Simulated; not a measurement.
# Calculated electric field gradients for La3NbO7

The cell is an entry of the Crystallography Open Database (COD), its atoms then relaxed with PBE in this cell.

```cif
data_La3NbO7
_symmetry_space_group_name_H-M 'Cmcm'
_symmetry_Int_Tables_number 63
_cell_length_a 11.1670
_cell_length_b 7.6290
_cell_length_c 7.7530
_cell_angle_alpha 90.000
_cell_angle_beta 90.000
_cell_angle_gamma 90.000
loop_
_atom_site_label
_atom_site_type_symbol
_atom_site_symmetry_multiplicity
_atom_site_Wyckoff_symbol
_atom_site_fract_x
_atom_site_fract_y
_atom_site_fract_z
La1 La 4 a 0.0000 0.0000 0.0000
La3 La 8 g 0.7266 0.7974 0.2500
Nb Nb 4 b 0.5000 0.0000 0.0000
O9 O 16 h 0.6249 0.8149 0.9661
O17 O 4 c 0.5000 0.9354 0.2500
O19 O 8 g 0.1304 0.0242 0.2500
```

One atom of each set is listed; the run and its k-mesh use a cell of 22 atoms with edges of 6.76, 6.76, 7.75 Å.

All values are calculated (DFT, r2SCAN, plane waves and PAW, scalar-relativistic, 500 eV cutoff, Γ-centred 4×4×3 k-points, Fermi–Dirac smearing 0.02 eV), not measured.

Conventions: |V_zz| ≥ |V_yy| ≥ |V_xx|, η = (V_xx − V_yy)/V_zz, C_Q = eQV_zz/h.

139La: I = 7/2, Q = 206.0 mb; ⁹³Nb: I = 9/2, Q = -320.0 mb; ¹⁷O: I = 5/2, Q = -25.58 mb. Nuclear quadrupole moments: year-2017 set (Pyykkö).

Question: What field gradients does the calculation give at each kind of site?

Answer: 

```json
{"site": "La1", "atoms": "2", "first shell": "8 O at 2.43–2.79 Å", "V_zz (10²¹ V/m²)": "-21.2", "η": "0.93", "C_Q (MHz)": "-106"}
{"site": "La3", "atoms": "4", "first shell": "7 O at 2.34–2.74 Å", "V_zz (10²¹ V/m²)": "18.76", "η": "0.75", "C_Q (MHz)": "93.5"}
{"site": "Nb", "atoms": "2", "first shell": "6 O at 2.00 Å", "V_zz (10²¹ V/m²)": "3.99", "η": "0.81", "C_Q (MHz)": "-30.9"}
{"site": "O9", "atoms": "8", "first shell": "1 Nb at 2.00 Å; also 3 La at 2.48–2.79 Å", "V_zz (10²¹ V/m²)": "1.25", "η": "0.75", "C_Q (MHz)": "-0.774"}
{"site": "O17", "atoms": "2", "first shell": "2 Nb at 2.00 Å, angle 151°; also 2 La at 2.74 Å", "V_zz (10²¹ V/m²)": "-1.90", "η": "0.21", "C_Q (MHz)": "1.18"}
{"site": "O19", "atoms": "4", "first shell": "4 La at 2.34–2.43 Å", "V_zz (10²¹ V/m²)": "-1.11", "η": "0.98", "C_Q (MHz)": "0.687"}
```

At O17 V_zz points along the bisector of its two bonds (within 1°).

Without spin–orbit coupling (the program notes it for La and Nb) the gradients can shift by some per cent, and by up to a factor of two, as the program warns. The database positions were far from equilibrium, so the relaxed structure may not be the compound's real one. Where η is near 1 the sign of V_zz means little.

Cost: the run behind this (22 atoms in its input) took 2.2 min of wall time on one thread of Arm Neoverse V1. Command: `dft run input.yaml --threads 1 --pin off --max-ram 3072MiB --backend cpu --events-out ev --progress --plain --runs-dir out`. The host was shared with other jobs. The program was a development build.
